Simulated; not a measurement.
Theory: DFT PBE, scalar-relativistic, plane waves, PAW. All cells share a 420 eV cutoff and Γ-centred k meshes spaced at most about 0.3 Å⁻¹ (about 0.25 or finer for metals, 2π included). No spin polarisation.

Each guess is relaxed in cell and atoms at zero pressure, on a coarse mesh first where it starts far from rest and then on a converged one. The steps can't lower the symmetry of the start, but it can rise. Energies are static (0 K, no zero-point motion).

Two unrelaxed guesses for Zn3SnN2:

A.

```yaml
crystal:
  lattice:
    - [-2.60764, 2.71153, 3.41341]
    - [2.60764, -2.71153, 3.41341]
    - [2.60764, 2.71153, -3.41341]
  atoms:
    - { symbol: Zn, position: [0.50000, 0.50000, 0.00000] }
    - { symbol: Zn, position: [0.23011, 0.23011, 0.00000] }
    - { symbol: Zn, position: [0.76989, 0.76989, 0.00000] }
    - { symbol: Sn, position: [0.50000, 0.00000, 0.50000] }
    - { symbol: N, position: [0.00000, 0.50000, 0.50000] }
    - { symbol: N, position: [0.00000, 0.00000, 0.00000] }
```

B.

```yaml
crystal:
  lattice:
    - [5.25395, 0.00000, 0.00000]
    - [-2.62698, 4.55006, 0.00000]
    - [0.00000, 0.00000, 3.66391]
  atoms:
    - { symbol: Zn, position: [0.50000, 0.00000, 0.50000] }
    - { symbol: Zn, position: [0.00000, 0.50000, 0.50000] }
    - { symbol: Zn, position: [0.50000, 0.50000, 0.50000] }
    - { symbol: Sn, position: [0.00000, 0.00000, 0.00000] }
    - { symbol: N, position: [0.33333, 0.66667, 0.00000] }
    - { symbol: N, position: [0.66667, 0.33333, 0.00000] }
```

**Question.** Do they relax into the same structure? If not, which is lower?

**Answer.** No. B ends lower, by 0.62 eV/atom. A: Immm at 16.1 Å³/atom → Immm at 16.8 Å³/atom; B: P6/mmm at 14.6 Å³/atom → P6/mmm at 13.8 Å³/atom. Counting N atoms around Sn and Zn (those within 1.25 times the shortest such distance or 1.15 times the sum of covalent radii; the shortest distance is added where it is long for a bond; a slash parts the counts of unlike sites), the end of A has Zn 1/2 from 2.3 Å, Sn 2 and the end of B has Zn 4, Sn 6 from 3.3 Å. End of A. Conventional cell: a = 4.595 Å, b = 5.107 Å, c = 8.616 Å. Zn on a site of symmetry mmm is surrounded by 2 N at 2.30 Å, 2 Zn at 2.37 Å and 2 Sn at 2.55 Å; around Sn lie 2 N at 2.30 Å and 2 Zn at 2.55 Å; around N on its first site lie 2 Zn at 2.30 Å and 2 N at 2.55 Å; 2 more sites not described. End of B. Conventional cell: a = 5.704 Å, c = 2.945 Å. Zn has 4 N at 2.21 Å, 6 Zn at 2.85–2.94 Å and 4 Sn at 3.21 Å; around Sn lie 2 Sn at 2.94 Å, 12 Zn at 3.21 Å and 6 N at 3.29 Å; N has 6 Zn at 2.21 Å, 2 N at 2.94 Å, 3 N at 3.29 Å and 3 Sn at 3.29 Å.

Ends held by symmetry can be saddle points. Neither end is the lowest form computed: that has space group R-3m (No. 166) and lies 125 meV/atom below the better end. Even the lowest of the cells shown lies +0.54 eV/atom against the elements. Some types were kept out of the candidates beforehand, so the set may lack a known form.
